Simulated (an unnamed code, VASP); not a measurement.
Two plane-wave programs on Hf2O3

```
Hf O
1.0
     5.02373    0.00000    0.17735
     0.00000    5.21391    0.00000
    -0.66217    0.00000    5.12172
Hf O
4 6
Direct
  0.27241 0.03992 0.22886
  0.72778 0.53296 0.27751
  0.72778 0.96704 0.77751
  0.27241 0.46008 0.72886
  0.45504 0.75977 0.48689
  0.54341 0.24934 0.01664
  0.54341 0.25066 0.51664
  0.45504 0.74023 0.98689
  0.92716 0.84949 0.14340
  0.92716 0.65051 0.64340
```

Alike in both runs: functional PBE; k mesh 6 × 6 × 6; occupations gaussian, width 0.05 eV; no spin polarisation.

The unnamed code relaxed the structure, and its values are those at the end. VASP's run is a single point on that final structure, the one shown.

```csv
,VASP,unnamed code
version,VASP 6.6.1,unnamed code
potentials or method,"VASP PAW PBE potentials, release 64 (Hf_pv, O)","scalar-relativistic, plane waves, PAW"
plane-wave cutoff (eV),520,500
valence electrons in the cell,76,140
```

```csv
,VASP,unnamed code,unnamed code less VASP
gap on the k mesh at the Fermi level (eV),0.19,0.20,+0.006
least direct gap on the mesh (eV),0.23,0.23,+0.006
pressure (GPa),-2.5,0.0,+2.50
rms of the force components (eV/Å),0.063,0.001,-0.0620
```

The two sets of potentials don't hold the same shells in valence.

Caveats: spin-orbit coupling is left out, which moves the levels of the heavy elements. A k mesh can miss the band edges. A hybrid or GW would open this gap; PBE tends to underestimate it.

Cost of the runs:

|  | unnamed code | VASP |
| --- | --- | --- |
| wall time | 5.5 min | not given |
| run on | 4 threads | 1 core |
| processor | Intel Xeon Platinum 8259CL (Skylake/Cascade Lake) | Intel Xeon Platinum 8259CL (Skylake/Cascade Lake) |
| launch command | `dft run input.yaml --threads 4 --pin off --max-ram 8192MiB --backend cpu --events-out ev --progress --plain --runs-dir out` | `mpirun -np 1 vasp_std > vasp.out` |

Each time is that of a single run on a shared host, so it is rough. The unnamed code's time covers its whole relaxation, of 9 steps. The unnamed code was a development build.
